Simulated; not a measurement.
Put Li3Hg in P-6m2 (No. 187): Li on 2h and 1f; Hg on 1a. The cell of Li3Hg is invented: close-packed layers stacked ABCB (elements of the layers in order: Hg Li Li Li).

These are results of an electronic-structure code, DFT PBE, scalar-relativistic, plane waves, PAW, not measurements. Cutoff 420 eV, Γ-centred mesh, Gaussian smearing, no spin polarisation.

Energies over the elements count from the elements' standard structures at the same level, with no fitted energy shifts. The references include crystalline Hg.

Problem. Give the relaxed lattice parameters and positions.

Solution.

Space group P-6m2 (No. 187). a = 3.222 Å, b = 3.222 Å, c = 9.337 Å, α = 90.00°, β = 90.00°, γ = 120.00°
```json
{"atom": "Li", "site": "2h", "symmetry": "3m.", "x": "0.3333", "y": "0.6667", "z": "0.2352"}
{"atom": "Li", "site": "1f", "symmetry": "-6m2", "x": "0.6667", "y": "0.3333", "z": "0.5000"}
{"atom": "Hg", "site": "1a", "symmetry": "-6m2", "x": "0.0000", "y": "0.0000", "z": "0.0000"}
```

Li on a site of symmetry 3m is surrounded by 3 Hg at 2.88 Å and 9 Li at 3.09–3.22 Å; Li on a site of symmetry -6m2 is surrounded by 12 Li at 3.09–3.22 Å; around Hg lie 6 Li at 2.88 Å and 6 Hg at 3.22 Å. Another local minimum with the same sites may exist.

Problem. And its energy and gap?

Solution. The formation energy is −0.13 eV/atom and the gap on the 18×18×6 mesh of the 4-atom cell is 0 eV (a metal). Whether it is stable depends on the other phases of the system, which aren't compared here.

The last run used Gaussian smearing of 0.10 eV. These runs have no spin–orbit coupling, which can matter for Hg. A structure relaxed within its symmetry needn't be a true minimum.

Wall-clock times with 4 atoms in the input, where recorded: PBE single point, 8.1 s; PBE cell relaxation (2 runs), 1.7 to 4.9 min each. They ran on one thread of AMD EPYC 7571. Launch command: `dft run input.yaml --threads 1 --pin off --max-ram 2048MiB --backend cpu --events-out ev --progress --plain --runs-dir out`. Each time covers all that its run computed. The hosts were shared, and the program was a development build.
